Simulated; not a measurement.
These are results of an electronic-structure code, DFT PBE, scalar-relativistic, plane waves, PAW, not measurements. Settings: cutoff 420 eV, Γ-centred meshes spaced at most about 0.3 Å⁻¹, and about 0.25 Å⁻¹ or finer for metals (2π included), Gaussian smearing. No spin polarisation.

Each guess is relaxed in cell and atoms at zero pressure, on a coarse mesh first where it starts far from rest and then on a converged one. The steps can't lower the symmetry of the start, but it can rise. Energies are static (0 K, no zero-point motion).

Two unrelaxed guesses for Si2Sn3:

A.

```
CELL_PARAMETERS angstrom
3.04326 0.00000 0.00000
-1.52163 2.63554 0.00000
0.00000 0.00000 14.28899
ATOMIC_POSITIONS crystal
Si 0.00000 0.00000 0.60000
Si 0.00000 0.00000 0.40000
Sn 0.00000 0.00000 0.80000
Sn 0.00000 0.00000 0.00000
Sn 0.00000 0.00000 0.20000
```

B.

```
CELL_PARAMETERS angstrom
3.20060 0.00000 0.00000
-1.60030 2.77180 0.00000
0.00000 0.00000 25.83731
ATOMIC_POSITIONS crystal
Si 0.33333 0.66667 0.65000
Si 0.33333 0.66667 0.25000
Si 0.66667 0.33333 0.75000
Si 0.66667 0.33333 0.35000
Sn 0.33333 0.66667 0.85000
Sn 0.33333 0.66667 0.05000
Sn 0.33333 0.66667 0.45000
Sn 0.66667 0.33333 0.95000
Sn 0.66667 0.33333 0.15000
Sn 0.66667 0.33333 0.55000
```

Question: Do they relax into the same structure? If not, which is lower?

Answer: No. B ends lower, by 173 meV/atom. A: P6/mmm at 22.9 Å³/atom → P6/mmm at 23.8 Å³/atom; B: P-3m1 at 22.9 Å³/atom → P-3m1 at 24.5 Å³/atom. Counting Si atoms around Sn (those within 1.25 times the shortest such distance or 1.15 times the sum of covalent radii, 1.27 where that leaves under three; a plus sign parts nearer from farther groups; the shortest distance is added where it exceeds 1.18 times the sum of covalent radii; a slash parts the counts of unlike sites), the end of A has Sn 1/2+12 from 5.9 Å and the end of B has Sn 1 from 4.8 Å/4 from 3.0 Å. End of A. Conventional cell: a = 3.109 Å, c = 14.186 Å. Around Si lie 1 Si at 2.39 Å, 1 Sn at 2.76 Å and 6 Si at 3.11 Å; Sn on a site of symmetry 6mm has 1 Si at 2.76 Å and 7 Sn at 3.11–3.14 Å; Sn on a site of symmetry 6/mmm has 8 Sn at 3.11–3.14 Å. End of B. Conventional cell: a = 3.651 Å, c = 21.195 Å. Si on its first site is surrounded by 3 Si at 2.36 Å, 3 Sn at 3.02 Å and 1 Sn at 3.25 Å; around Si on its second site lie 3 Si at 2.36 Å, 3 Sn at 3.03 Å and 1 Sn at 3.23 Å; Sn on its first site is surrounded by 3 Si at 3.03 Å, 1 Si at 3.25 Å, 3 Sn at 3.34 Å and 6 Sn at 3.65 Å; 2 more sites not described.

Ends held by symmetry can be saddle points. Neither end is the lowest form computed: that has space group R-3m (No. 166) and lies 15 meV/atom below the better end. Even the lowest of the cells shown lies +0.21 eV/atom against the elements. Some structure types and database cells were kept out of the candidates from the start, so a known form may be missing.
